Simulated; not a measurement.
# SiP2: the cost of one run

Program: an electronic-structure code. Level of theory: DFT PBE, scalar-relativistic, plane waves, PAW, and further levels as typed in the inputs. These are calculated values, not measurements.

### Step 1. The structure to begin with

It takes space group Pa-3 (No. 205, cubic). The conventional cell has a = 5.704 Å, b = 5.704 Å, c = 5.704 Å, α = 90.00°, β = 90.00°, γ = 90.00°. Si (site symmetry -3) has 6 P at 2.40 Å as nearest neighbours. P (site symmetry 3) is surrounded by 1 P at 2.16 Å and 3 Si at 2.40 Å.

As a file:

```
Si P
1.0
     5.70400    0.00000    0.00000
     0.00000    5.70400    0.00000
     0.00000    0.00000    5.70400
Si P
4 8
Direct
  0.00000 0.00000 0.00000
  0.50000 0.00000 0.50000
  0.50000 0.50000 0.00000
  0.00000 0.50000 0.50000
  0.39047 0.39047 0.39047
  0.10953 0.60953 0.89047
  0.89047 0.10953 0.60953
  0.60953 0.89047 0.10953
  0.60953 0.60953 0.60953
  0.89047 0.39047 0.10953
  0.10953 0.89047 0.39047
  0.39047 0.10953 0.89047
```

### Step 2. Relaxing cell and atoms: SiP2, no spin

input.yaml

```yaml
crystal:
  lattice:
    - [5.704, 0.0, 0.0]
    - [0.0, 5.704, 0.0]
    - [0.0, 0.0, 5.704]
  atoms:
    - { symbol: Si, position: [0.0, 0.0, 0.0] }
    - { symbol: Si, position: [0.5, 0.0, 0.5] }
    - { symbol: Si, position: [0.5, 0.5, 0.0] }
    - { symbol: Si, position: [0.0, 0.5, 0.5] }
    - { symbol: P, position: [0.39047, 0.39047, 0.39047] }
    - { symbol: P, position: [0.10953, 0.60953, 0.89047] }
    - { symbol: P, position: [0.89047, 0.10953, 0.60953] }
    - { symbol: P, position: [0.60953, 0.89047, 0.10953] }
    - { symbol: P, position: [0.60953, 0.60953, 0.60953] }
    - { symbol: P, position: [0.89047, 0.39047, 0.10953] }
    - { symbol: P, position: [0.10953, 0.89047, 0.39047] }
    - { symbol: P, position: [0.39047, 0.10953, 0.89047] }
scf:
  occupations: { method: gaussian, width: 0.05 }
output:
  forces: true
  stress: true
hamiltonian:
  xc: pbe
kpoints:
  mp_grid: { grid: [10, 10, 10] }
relax:
  f_tol: 0.003
  cell: { stress_tol: 0.03 }
```

Started as:

```bash
dft run input.yaml --threads 8 --pin off --max-ram 16384MiB --backend cpu --events-out ev --progress --plain --runs-dir out
```

Q: Estimate wall time and peak memory on 8 threads of Arm Neoverse V2, shared host.

About 13 s, with a peak of 0.97 GiB.
